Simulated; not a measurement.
## SrGaSnH, a known structure type with other elements, at an estimated volume

```
CELL_PARAMETERS angstrom
2.24127 3.88199 0.00000
-2.24127 3.88199 0.00000
0.00000 0.00000 5.07817
ATOMIC_POSITIONS crystal
H 0.66670 0.66660 0.96400
Sn 0.33330 0.33340 0.44650
Ga 0.66670 0.66660 0.61640
Sr 0.00000 0.00000 0.00000
```

Method: PBE, no spin polarisation; PAW, plane waves to 420 eV, 7×7×5 Γ-centred mesh, gaussian occupations (width 0.0285 eV), atoms fixed.

**Contacts.** H–Ga at 1.77 Å: least valence density 0.52 e/Å³ and ELF 0.45 there. Sr–H at 2.59 Å: least valence density 0.12 e/Å³ and ELF 0.08 there, a closed-shell (ionic or weak) contact. Sn–Ga at 2.73 Å: least valence density 0.33 e/Å³ and ELF 0.61 there. These are pseudo-fields; inside the PAW spheres they differ from the all-electron ones.
**Formation energy.** -0.45 eV an atom against the elements' usual phases (free molecules for gases, crystals otherwise, with no correction for O₂ or N₂), so it is bound against them; other compounds may still compete. Relaxing would lower it.
**Forces.** The largest is on Sn2: 0.36 eV/Å, components (0.00, 0.00, 0.36). It makes 72° with the line to a nearest neighbour, Ga3 at 2.73 Å.
**Electronic structure.** The gap is 0.27 eV, indirect (the least direct gap found is 0.45 eV).

Origin: a known structure type with other elements, at an estimated volume, so it need not be a known compound. Caveats: no spin-orbit coupling, which can shift this gap by tenths of an eV; the mesh misses a band edge that the path finds.

The run behind this (4 atoms in its input) needed 30 s of wall time on one thread (processor not recorded). The program was a development build.
